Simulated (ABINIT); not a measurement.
CrB:

```
Cr B
1.0
     0.00000    2.07968    2.07968
     2.07968    0.00000    2.07968
     2.07968    2.07968    0.00000
Cr B
1 1
Direct
  0.50000 0.50000 0.50000
  0.00000 0.00000 0.00000
```

The cell was built by a generator and needn't be a form met in nature.

```yaml
Program: ABINIT 10.8.3 (patched build)
Task: relaxation of cell and atoms
Functional: LDA
Potentials_or_basis: JTH PAW LDA v2.0
Cutoff: 626 eV
k_mesh: 8 × 8 × 8
Occupations: fermi-dirac, width 0.05 eV
Spin: collinear spin, ferromagnetic start
Starting_moments: "[3.0, 0.0] μB"
Hubbard_terms: Cr d U = 7 eV, J = 0.9 eV
```

At the start: pressure 11.4 GPa; volume 8.99 Å³/atom.

Question: How do energy, volume and symmetry change on relaxing?

Answer: Over 14 steps the energy falls by 27.5 meV/atom and the volume is 10.33 Å³/atom (+14.8 %); space group Fm-3m (No. 225, to 0.05 Å); moment 2.53 μB per cell.

Step by step:
| step | energy change (eV) | largest force (eV/Å) | pressure (GPa) | volume (Å³) |
| --- | --- | --- | --- | --- |
| 1 | 0.0000 | 0.0000 | 11.45 | 17.99 |
| 2 | -0.0330 | 0.0000 | 5.43 | 18.63 |
| 3 | -0.0445 | 0.0000 | 1.38 | 19.26 |
| 4 | -0.0475 | 0.0000 | 2.24 | 19.48 |
| 5 | -0.0401 | 0.0000 | 2.76 | 18.91 |
| 6 | -0.0099 | 0.0000 | -7.03 | 22.63 |
| 7 | -0.0505 | 0.0000 | 1.16 | 19.78 |
| 8 | -0.0533 | 0.0000 | 1.20 | 20.13 |
| 9 | 1.2162 | 0.0000 | 110.80 | 13.92 |
| 10 | -0.0540 | 0.0000 | 0.91 | 20.24 |
| 11 | -0.0545 | 0.0000 | 0.67 | 20.33 |
| 12 | -0.0550 | 0.0000 | 0.14 | 20.57 |
| 13 | -0.0551 | 0.0000 | 0.03 | 20.64 |
| 14 | -0.0551 | 0.0000 | 0.00 | 20.66 |

Final structure:
```xyz
2
Lattice="0.0000 2.1778 2.1778 2.1778 0.0000 2.1778 2.1778 2.1778 0.0000" Properties=species:S:1:pos:R:3 pbc="T T T"
Cr    2.1778    2.1778    2.1778
B     0.0000    0.0000    0.0000
```

Caveat: a cell with one magnetic atom can't hold antiferromagnetic order, which such compounds often take; the U is typed as a test and isn't derived for this compound; the atomic spheres overlap.

The LDA+U cell relaxation behind this (2 atoms in its input) took 8 min on one thread of Arm Neoverse V1. Launch command: `abinit run.abi > log 2>&1`. The host was shared with other jobs.
